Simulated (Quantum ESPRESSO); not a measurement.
NiO in Quantum ESPRESSO: the effect of functional

Crystal: NiO.

```
Ni O
1.0
     2.50462    0.00000    0.00000
     0.00000    2.50462    0.00000
     0.00000    0.00000    2.50462
Ni O
1 1
Direct
  0.00000 0.00000 0.00000
  0.50000 0.50000 0.50000
```

Measurements of this composition are mostly on another form, of space group No. 225.

Alike in all runs:

```yaml
Program: Quantum ESPRESSO 7.5
Task: single point
Potentials_or_basis: PseudoDojo 0.4 SR PBEsol stringent
Cutoff: 1415 eV
Density_cutoff: 5660 eV
k_mesh: 7 × 7 × 7
Occupations: gaussian, width 0.05 eV
Spin: collinear spin, ferromagnetic start
Starting_moments: "[2.0, 0.0] μB"
Hubbard_terms: Ni d U = 6 eV
```

```csv
functional,pressure (GPa)
LDA,15.9
PBEsol,22.1
PBE,36.9
revPBE,42.0
RPBE,?
PW91,36.5
```

Task: What does the run with functional RPBE give?

Result: Pressure 43.9 GPa.

Caveats: a cell with one magnetic atom can't hold antiferromagnetic order, which such compounds often take; the potentials were made for another functional, which shifts forces and pressure (some runs); the pressure on the cell as given is tens of GPa (some runs).

Timing: 6 timed runs behind this (inputs of 2 atoms) needed 16 to 35 s of wall time each (median 20 s), on 2 MPI ranks of Intel Xeon Platinum 8175M (Skylake/Cascade Lake). For example: LDA+U single point, 16 s; revPBE+U single point, 20 s; PW91+U single point, 21 s; PBEsol+U single point, 35 s. This isn't a like-for-like benchmark. The hosts were shared with other jobs.
